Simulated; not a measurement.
The calculation used DFT PBE, scalar-relativistic, plane waves, PAW. Settings: cutoff 420 eV, Γ-centred meshes spaced at most about 0.3 Å⁻¹, and about 0.25 Å⁻¹ or finer for metals (2π included), Gaussian smearing. No spin polarisation in the final relaxations.

These are static total energies at zero pressure. All come from trial cells, and lower structures may exist.

Question: Order these relaxed structures of Be3SeO2 by energy, lowest first, with the energy over the lowest of them.
A.

Space group P4/mmm (No. 123). a = 2.411 Å, b = 2.411 Å, c = 17.157 Å, α = 90.00°, β = 90.00°, γ = 90.00°
```tsv
atom	site	symmetry	x	y	z
Be	2g	4mm	0.0000	0.0000	0.7378
Be	1b	4/mmm	0.0000	0.0000	0.5000
Se	1c	4/mmm	0.5000	0.5000	0.0000
O	2h	4mm	0.5000	0.5000	0.2624
```

B.

Space group P6/mmm (No. 191). a = 5.161 Å, b = 5.161 Å, c = 3.646 Å, α = 90.00°, β = 90.00°, γ = 120.00°
```csv
atom,site,symmetry,x,y,z
Be,3f,mmm,0.5000,0.0000,0.0000
Se,1b,6/mmm,0.0000,0.0000,0.5000
O,2c,-6m2,0.6667,0.3333,0.0000
```

C.

Space group P4mm (No. 99). a = 3.617 Å, b = 3.617 Å, c = 5.745 Å, α = 90.00°, β = 90.00°, γ = 90.00°
```tsv
atom	site	symmetry	x	y	z
Be	2c	2mm.	0.5000	0.0000	0.6422
Be	1b	4mm	0.5000	0.5000	0.3399
Se	1b	4mm	0.5000	0.5000	0.8756
O	2c	2mm.	0.5000	0.0000	0.3914
```

D.

Space group Cm (No. 8). a = 4.859 Å, b = 8.416 Å, c = 4.174 Å, α = 90.00°, β = 90.22°, γ = 90.00°
```
atom  site  symmetry       x       y       z
  Be    4b         1  0.2637  0.1891  0.6414
  Be    2a         m  0.8310  0.0000  0.6410
  Se    2a         m  0.4537  0.0000  0.9297
   O    4b         1  0.4526  0.3333  0.5732
```

Answer: D (0 meV/atom), B (399 meV/atom), C (719 meV/atom), A (879 meV/atom). Forms: D Cm; B P6/mmm; C P4mm; A P4/mmm. Counting O or Se atoms around Be (for each partner element, those within 1.25 times its shortest distance or 1.15 times the sum of covalent radii, where it is the nearest in units of that sum or under 1.3; a plus sign parts groups by distance over the sum of covalent radii; the shortest distance is added where it exceeds 1.18 times the sum of covalent radii; a slash parts the counts of unlike sites): D has Be 3; B has Be 2; C has Be 1+2/5+1; A has Be 4/8 from 4.4 Å. A holds Se–Se nets (shortest 2.41 Å) (bonds between like non-metal atoms; other contacts aren't counted).

No dispersion correction is applied, so the spacing and binding between layers, chains or molecules are poorly described (Cm, P6/mmm, P4/mmm), and this can change margins and order among such cells. Cells relaxed within their symmetry can be saddle points. The Cm cell of Be3SeO2 came from shaking the P4mm one. Some types were kept out of the candidates beforehand, so the set may lack a known form.

Timing: 4 of the runs behind this (PBE cell relaxation; inputs of 6 atoms) needed 34 to 75 s of wall time each, on one thread of Intel Xeon 6975P-C (Granite Rapids). Launch command: `dft run input.yaml --threads 1 --pin off --max-ram 2560MiB --backend cpu --events-out ev --progress --plain --runs-dir out`. The hosts were shared, so the times are rough. The program was a development build.
